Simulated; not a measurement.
input.yaml

```yaml
crystal:
  lattice:
    - [0.0, 3.3402176383, 3.3402176383]
    - [3.3402176383, 0.0, 3.3402176383]
    - [3.3402176383, 3.3402176383, 0.0]
  atoms:
    - { symbol: Cd, position: [0.125, 0.125, 0.125] }
    - { symbol: Cd, position: [0.875, 0.875, 0.875] }
hamiltonian:
  xc: pbe
  pseudopotentials:
    kind: paw
    paw:
      Cd: "pseudopotentials/Cd.paw"
basis:
  ecutwfc: 420
  fft_grid_basis: typed
kpoints:
  mp_grid: { grid: [13, 13, 13], shift: [0, 0, 0] }
magnetization:
  spin_polarized: false
scf:
  occupations: { method: fermi_dirac, width: 0.1 }
```

Output

```
Engine: dft, x86_64-unknown-linux-gnu
Pseudopotentials: kind: paw
Pseudopotential: Cd, paw, valence charge 20, recommended cutoff 420 eV (normal) 
Functional definition: PBE
  parameter kappa = 0.804
  parameter beta = 0.06672455060314922
  exchange = pbe_x(kappa = kappa, mu = beta*pi^2/3)
  correlation = pbe_c(beta = beta)
Crystal: 2 atoms, lattice volume = 74.534 Å³
Basis set: ecut = 420 eV, 1459 PW (Γ)
Bands: 24, of which v1, the nominal top of the filled ones, is band 20 counted from 1 (19 counted from 0)
Symmetry: 48 space group operations
Space group: Fd-3m (ITA 227), of the structure as read, at distance tolerance 4.2e-5 Å
k-points: 84 of 2197
Non-local potential: Cd, projectors of the file, l = 0: 3, l = 1: 2, l = 2: 2, l = 3: 1
PAW form: soft (Blöchl's): semilocal exchange-correlation on the pseudo side does not see the compensation charge
PAW one-centre angular grid: Cd, 590 points (default); XC on 64 Gauss nodes
Initial density: superposition of atomic densities (neutral atoms: chi_scale 0, normalization atom), corrected by the library's trained network
Initial wavefunctions: pseudopotential atomic-orbital guess
Functional: x = pbe(κ = 0.804, μ = 0.2195149727645171), c = pbe(β = 0.06672455060314922)
SCF iter   1: F=—  HF=-16508.264299 eV  |F-HF|=—  |Δ(HF+E_count)|=         —  Δρ=7.01e-4  dr2=5.38e-4  ethr=1.77e-3  ⟨swp⟩=5.3  Hψ=8026  notcnv=0
SCF iter   2: F=—  HF=-16508.265265 eV  |F-HF|=—  |Δ(HF+E_count)|=   9.65e-4  Δρ=2.33e-4  dr2=8.51e-5  ethr=1.34e-6  ⟨swp⟩=2.2  Hψ=3994  notcnv=0
SCF iter   3: F=—  HF=-16508.265306 eV  |F-HF|=—  |Δ(HF+E_count)|=   4.11e-5  Δρ=2.75e-4  dr2=3.99e-5  ethr=2.13e-7  ⟨swp⟩=2.0  Hψ=3025  notcnv=0
SCF iter   4: F=—  HF=-16508.265294 eV  |F-HF|=—  |Δ(HF+E_count)|=   1.20e-5  Δρ=5.58e-5  dr2=2.15e-6  ethr=9.98e-8  ⟨swp⟩=2.0  Hψ=3512  notcnv=0
iter 5 did not close the SCF: its close was put off for the readings that it lacked (scf_convergence_deferred on its scf_iter line)
SCF iter   5: F=-16508.265295 eV  HF=-16508.265295 eV  |F-HF|=2.59e-7  |Δ(HF+E_count)|=   1.27e-6  Δρ=9.95e-6  dr2=5.95e-8  ethr=5.37e-9  ⟨swp⟩=2.0  Hψ=3035  notcnv=0
SCF iter   6: F=-16508.265295 eV  HF=-16508.265295 eV  |F-HF|=4.99e-9  |Δ(HF+E_count)|=   2.92e-7  Δρ=1.63e-6  dr2=1.35e-9  ethr=1.49e-10  ⟨swp⟩=1.0  Hψ=5412  notcnv=0
SCF 1 converged in 6 iterations: F = -16508.265295 eV  dr2 = 1.35e-9
SCF converged after 6 iterations
Free energy (F): -16508.265295 eV
Harris-Foulkes:  -16508.265295 eV  (|F-HF|=4.99e-9)
Internal energy: -16508.227625 eV  (E = F + TS)
E sigma→0 (E₀):  -16508.246460 eV
Entropy (-TS):   -0.037670 eV (-18.835 meV/atom)
Fermi energy:    6.907121 eV
--- Per-component energies (eV) ---
  E_band       = -1088.240801
  E_kinetic    = 1009.493256
  E_local      = -8197.675438  (includes V_loc(G=0)·N_el)
  E_nonlocal   = 63.433839
  E_hartree    = 3778.200464
  E_xc         = -352.617215
  E_vxc        = -441.942189  (∫ρ·V_xc dr)
  E_paw        = -8164.575851  (= ΣΔE_a)
  E_vpaw       = -1077.953696  (= ΣTr[D̂ρ^β])
  E_aug_tail   = 0.000027  (compensation charges beyond the density's cutoff)
  E_ewald      = -4644.486707
  E_smearing   = -0.037670  (= −TS)
  E_closure    = -0.000000  (closes the sum)
  Σ components = -16508.265295   (vs F -16508.265295, Δ=0.00e0)
```

The run behind this (2 atoms in its input) took 7.1 s of wall time on one thread (processor not recorded). The program was a development build.
